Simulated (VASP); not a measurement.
# InAs: relaxed cell and band gap, by functional

InAs, F-43m (no. 216), 2 atoms in the cell.

| Functional | Volume (Å³/atom) | Change from the starting volume (fraction) | Gap, path and mesh (eV) | Time (s) |
|---|---|---|---|---|
| MVS (libxc) | 27.49 | 0.000 | 1.49 | 391 |
| tau-HCTH (libxc) | 29.71 | 0.081 | 0.00 | 388 |
| MN15-L (libxc) | 29.79 | 0.084 | 0.00 | 1251 |
| PKZB (libxc) | 29.24 | 0.064 | 0.00 | 1038 |
| r2SCAN (libxc) | 28.50 | 0.037 | – | 490 |

Limits: Spin-orbit coupling is left out, and with elements this heavy it changes the gap; rows 2, 3, 4: A zero gap at this level doesn't show that the crystal is a metal.

## Input of the first row

INCAR.step1:
```
SYSTEM = InAs
PREC = Accurate
ENCUT = 600
EDIFF = 1E-5
ISMEAR = 0
SIGMA = 0.02
LREAL = .False.
LASPH = .True.
GGA_COMPAT = .False.
ALGO = Normal
NELM = 150
ISIF = 2
LWAVE = .True.
LCHARG = .False.
GGA = PE
KPAR = 2
```

INCAR.step2:
```
SYSTEM = InAs
PREC = Accurate
ENCUT = 600
EDIFF = 1E-7
ISMEAR = 0
SIGMA = 0.02
LREAL = .False.
LASPH = .True.
GGA_COMPAT = .False.
ALGO = Normal
NELM = 150
ISIF = 3
LWAVE = .False.
LCHARG = .False.
METAGGA = LIBXC
LIBXC1 = MGGA_X_MVS
LIBXC2 = GGA_C_REGTPSS
LMIXTAU = .True.
IBRION = 2
EDIFFG = -0.005
NSW = 60
ISTART = 1
KPAR = 2
```

INCAR.step3, as INCAR.step2 but for:
```
- NSW = 60
- ISTART = 1
+ NSW = 40
```

INCAR.step4, as INCAR.step3 but for:
```
- ISIF = 3
- IBRION = 2
- EDIFFG = -0.005
- NSW = 40
+ ISIF = 2
+ NBANDS = 16
```

KPOINTS:
```
k-points
0
Gamma
  6 6 6
```

KPOINTS_OPT:
```
path GXWKGLUWLK,UX
8
line-mode
reciprocal
 0.0000000000  0.0000000000  0.0000000000  G
 0.5000000000  0.0000000000  0.5000000000  X

 0.5000000000  0.0000000000  0.5000000000  X
 0.5000000000  0.2500000000  0.7500000000  W

 0.5000000000  0.2500000000  0.7500000000  W
 0.3750000000  0.3750000000  0.7500000000  K

 0.3750000000  0.3750000000  0.7500000000  K
 0.0000000000  0.0000000000  0.0000000000  G

 0.0000000000  0.0000000000  0.0000000000  G
 0.5000000000  0.5000000000  0.5000000000  L

 0.5000000000  0.5000000000  0.5000000000  L
 0.6250000000  0.2500000000  0.6250000000  U

 0.6250000000  0.2500000000  0.6250000000  U
 0.5000000000  0.2500000000  0.7500000000  W

 0.5000000000  0.2500000000  0.7500000000  W
 0.5000000000  0.5000000000  0.5000000000  L

 0.5000000000  0.5000000000  0.5000000000  L
 0.3750000000  0.3750000000  0.7500000000  K

 0.6250000000  0.2500000000  0.6250000000  U
 0.5000000000  0.0000000000  0.5000000000  X
```

POSCAR.step1:
```
InAs
1.0
    0.0000000000      3.0180000000      3.0180000000
    3.0180000000      0.0000000000      3.0180000000
    3.0180000000      3.0180000000      0.0000000000
In As
1 1
Direct
    0.0000000000      0.0000000000      0.0000000000
    0.7500000000      0.7500000000      0.7500000000
```

Commands (each step's output is kept before the next begins):
```
cat potpaw_PBE.64/In_d/POTCAR potpaw_PBE.64/As/POTCAR > POTCAR
cp INCAR.step1 INCAR
cp POSCAR.step1 POSCAR
mpirun -np 2 vasp_std > vasp.out
cp INCAR.step2 INCAR
mpirun -np 2 vasp_std > vasp.out
cp CONTCAR POSCAR
rm WAVECAR CHG
cp INCAR.step3 INCAR
mpirun -np 2 vasp_std > vasp.out
cp CONTCAR POSCAR
rm WAVECAR CHG
cp INCAR.step4 INCAR
mpirun -np 2 vasp_std > vasp.out
```

Changes of the last row against the first:
```
(steps 2 and 3 and 4)
- LIBXC1 = MGGA_X_MVS
- LIBXC2 = GGA_C_REGTPSS
+ LIBXC1 = MGGA_X_R2SCAN
+ LIBXC2 = MGGA_C_R2SCAN
```

VASP 6.6.1 took 391 s on 2 cores (AMD EPYC 7R13 (Zen 3)), a shared host.
